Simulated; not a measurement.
Set up this calculation, as the native input.

```yaml
Task: relaxation of cell and atoms
Functional: LDA
Potentials_or_basis: built-in PAW
Cutoff: "420 eV (not typed: the program's choice for these potentials)"
k_mesh: 10 × 10 × 10
Occupations: fermi-dirac, width 0.05 eV
Spin: no spin polarisation
```

SiC:

```
Si C
1.0
     0.00000    2.41751    2.41751
     2.41751    0.00000    2.41751
     2.41751    2.41751    0.00000
Si C
1 1
Direct
  0.00000 0.00000 0.00000
  0.50000 0.50000 0.50000
```

The cell was built by a generator and needn't be a form met in nature.

These files were run (other wordings do the same):

input.yaml

```yaml
crystal:
  lattice:
    - [0.0, 2.41751191, 2.41751191]
    - [2.41751191, 0.0, 2.41751191]
    - [2.41751191, 2.41751191, 0.0]
  atoms:
    - { symbol: Si, position: [0.0, 0.0, 0.0] }
    - { symbol: C, position: [0.5, 0.5, 0.5] }
hamiltonian:
  xc: lda
  pseudopotentials: { kind: paw }
kpoints:
  mp_grid: { grid: [10, 10, 10] }
scf:
  occupations: { method: fermi_dirac, width: 0.05 }
output:
  forces: true
  stress: true
  eigenvalues: true
  write_density: true
  write_potential: true
  elf: true
  volumetric_format: npy
relax:
  f_tol: 0.01
  max_steps: 40
  cell: { stress_tol: 0.05 }
```

Potentials or basis: built-in PAW.

Command:

```bash
$ dft run input.yaml --threads 2 --pin off --max-ram 5632MiB --backend cpu --events-out ev --progress --plain --runs-dir out
```

Results of the run:

| Property | Result |
| --- | --- |
| Relaxed volume | 8.04 Å³/atom |
| Relaxed cell | a = 2.833 Å, b = 2.833 Å, c = 2.833 Å, α = 60.00°, β = 60.00°, γ = 60.00° |
| Space group after relaxing (to 0.05 Å) | Fm-3m (No. 225) |
| Energy gained by relaxing | 1355.8 meV/atom |
| Ionic steps | 10 |
| Pressure after relaxing | 0.0 GPa |
| Band gap on the k mesh | none (metal or under the smearing width) |

Caveat: the volume moved by over 15 %; the plane-wave basis is chosen anew once the cell has moved, so the energies of steps on either side of that aren't comparable; the pressure holds a Pulay correction of +0.4 GPa for the finite cutoff; the PAW data sets come from PBE, with cores solved anew for the run's functional, which leaves a small shift of forces and pressure.

It took 3.8 s on 2 threads of Arm Neoverse V2 (shared host), peak memory 0.28 GiB.
